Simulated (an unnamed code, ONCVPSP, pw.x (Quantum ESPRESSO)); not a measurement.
What a changed setting does to a pw.x run (bcc Co)

Potential: optimised norm-conserving Vanderbilt (ONCV), ONCVPSP 4.0.1.1 (patched build), PBE; core [Ne], reference 3s2 3p6 3d7 4s2; waves: 3s+4s: rc 1.55 bohr, ncon 3, nbas 7, qcut 7.2 1/bohr, 2 projectors; 3p: rc 1.30 bohr, ncon 4, nbas 8, qcut 9.2 1/bohr, 1 projector; 3d: rc 1.35 bohr, ncon 4, nbas 9, qcut 11.3 1/bohr, 1 projector; local part: polynomial inside 1.15 bohr (lpopt 5, dvloc0 3 Ha); core correction: Teter function, fcfact 4.5, rcfact 1.15.

The reference run (k-mesh 17³, cutoffs 135/540 Ry, Fermi–Dirac 0.01 Ry, mixing_beta 0.4, conv_thr 1e-9, no spin) gives 2.60 GPa at 10.618 Å³/atom, where all-electron LAPW gives -0.22 GPa. This run, with its own iteration cap, changes ecutwfc (ecutrho with it) to 3, a wrong or extreme entry chosen on purpose.

```
&control
  calculation='scf', prefix='x', pseudo_dir='./', outdir='./tmp', tstress=.true., disk_io='none'
/
&system
  ibrav=0, nat=1, ntyp=1, ecutwfc=3, ecutrho=12, nbnd=17,
  occupations='smearing', smearing='fd', degauss=0.01
/
&electrons
  conv_thr=1e-09, mixing_beta=0.4, electron_maxstep=70
/
ATOMIC_SPECIES
Co 1.0 Co.UPF
CELL_PARAMETERS angstrom
  -1.38461036 1.38461036 1.38461036
  1.38461036 -1.38461036 1.38461036
  1.38461036 1.38461036 -1.38461036
ATOMIC_POSITIONS crystal
Co 0.0000 0.0000 0.0000
K_POINTS automatic
17 17 17 0 0 0
```

```bash
pw.x < Co.scf.in > Co.scf.out
```

**Question.** How does the run end?

**Answer.** It stops with "memory_report: more bands than PWs!".

```
Message from routine setup:
     using ibrav=0 with symmetry is DISCOURAGED, use correct ibrav instead
     lattice parameter (alat)  =       4.5320  a.u.
     unit-cell volume          =      71.6538 (a.u.)^3
     number of electrons       =        17.00
     number of Kohn-Sham states=           17
     kinetic-energy cutoff     =       3.0000  Ry
     charge density cutoff     =      12.0000  Ry
     scf convergence threshold =      1.0E-09
     Exchange-correlation= PBE
     number of k points=   165  Fermi-Dirac smearing, width (Ry)=  0.0100
     Error in routine memory_report (1):
     more bands than PWs!
```

The run took about 0.5 s on one core of a shared host (AMD EPYC 9R45 96-Core Processor, 96 threads, 376 GiB, load 34).

Quantum ESPRESSO was version 7.5.
